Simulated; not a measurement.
An added O started as a split pair with an O atom in α-quartz SiO2, 73 atoms, charge −2

All numbers come from an electronic-structure code (PAW, plane waves, no spin–orbit coupling) at the single k point (¼, ¼, ¼) without its symmetry partners. The atoms were relaxed with PBEsol in a fixed cell; other functionals are single points on those atoms unless said otherwise. The valence top and gap of the host come from its small cell on a dense mesh, with the band extrema sought between the mesh points, lined up by the mean potential, PBEsol gap 5.72 eV, HSE06 gap 7.67 eV. The charge correction uses an assumed dielectric constant of 4.5.

Cell: a = 9.902 Å, b = 9.902 Å, c = 10.886 Å, α = 90.00°, β = 90.00°, γ = 120.00°.

Nearest atoms after relaxation, from the placed atom (for vacancies from the middle of the vacant sites): Si at 1.73 Å, Si at 1.73 Å, O at 2.41 Å, O at 2.42 Å, O at 2.43 Å, O at 2.49 Å, O at 2.52 Å, O at 2.57 Å.

Chemical potentials μ are those of reference phases of the elements at zero temperature by the same functional (the usual solids, diamond for C, grey Sn, and the molecules H2, N2, O2, F2, Cl2, Br2 and S8).

| functional | E(defect) − E(host) − Σ nμ + q·E_VBM (eV) | monopole (eV) | alignment (eV) | formation energy at E_F = VBM (eV) | moment (μB) | wall time, shared host |
| --- | --- | --- | --- | --- | --- | --- |
| PBEsol | 7.17 | 1.86 | -0.68 | 8.35 | 0 (no spin) | 12 s on NVIDIA GB300 (relaxation) |

Estimate the formation energy and moment that HSE06 gives on these atoms.

11.32 eV at E_F = VBM (10.13 eV before the monopole term 1.86 eV and the alignment -0.67 eV), moment 0 (no spin).

HSE06 one-electron levels near the gap (the ten most localised at most), from the host's valence top, not corrected for the charge's images:

```tsv
level (eV)	spin	filling	atoms sharing it	element of the atom with most weight
-0.25	both	2.00	24.2	spread
-0.12	both	2.00	15.1	O
0.19	both	2.00	8.5	O
0.39	both	2.00	5.7	O
0.57	both	2.00	4.1	O
0.75	both	2.00	4.2	O
0.79	both	2.00	3.2	O
1.31	both	2.00	3.1	O
1.66	both	2.00	2.3	O
```

All elements are taken at their own reference at once; growth conditions shift these energies, within the limits that competing phases set.

One k point and a cell of this size can leave errors of several tenths of an eV in such numbers.
